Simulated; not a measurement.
# AlV2N3: rattling a relaxed structure

The structure comes from a generated guess, relaxed at this level; another structure or a mixture of phases may lie lower.

All numbers below come from an electronic-structure code, DFT PBE, scalar-relativistic, plane waves, PAW. Settings: cutoff 420 eV, Γ-centred mesh 12×12×14 on the computed 6-atom cell, Gaussian smearing of 0.10 eV; no spin polarisation.

The cell below (6 atoms, space group P-62m (No. 189)) is relaxed within its symmetry.

```yaml
crystal:
  lattice:
    - [4.80607, 0.00000, 0.00000]
    - [-2.40303, 4.16218, 0.00000]
    - [0.00000, 0.00000, 2.63435]
  atoms:
    - { symbol: Al, position: [0.00000, 0.00000, 0.00000] }
    - { symbol: V, position: [0.66667, 0.33333, 0.00000] }
    - { symbol: V, position: [0.33333, 0.66667, 0.00000] }
    - { symbol: N, position: [0.33684, 0.33684, 0.50000] }
    - { symbol: N, position: [0.00000, 0.66316, 0.50000] }
    - { symbol: N, position: [0.66316, 0.00000, 0.50000] }
```

For the test a repeat of it with 12 atoms (edges 4.81, 4.81, 5.27 Å) was strained at random (σ = 1.5 % a component), the atoms were moved at random (σ = 0.15 Å), and all was relaxed again on a coarse 6×6×4 mesh (in the run’s order of axes) with 0.20 eV smearing, with no symmetry imposed.

Trial moments died out on the coarse mesh, so the last step has no spin; another magnetic start might hold.

Question: Does it come back?

Answer: It returns, within 1 meV/atom of the unmoved cell on that mesh and with the same symmetry when read at 0.1 Å. So it is stable against the distortions that fit this cell and that this random move excites. Modes that don't fit the cell aren't tested. Another cell of AlV2N3 relaxed alike, in P6_3/mmc, lies 227 meV/atom lower, so this cell isn't the stable form at this level.

Wall-clock times with 6 to 12 atoms in the input, where recorded: PBE single point (2 runs), 5 to 14 s each; PBE cell relaxation (3 runs), 74 s to 2.9 min each. They ran on one thread of Intel Xeon 6975P-C (Granite Rapids). Launch command: `dft run input.yaml --threads 1 --pin off --max-ram 2560MiB --backend cpu --events-out ev --progress --plain --runs-dir out`. This isn't a like-for-like benchmark. The hosts were shared with other jobs. The program was a development build.
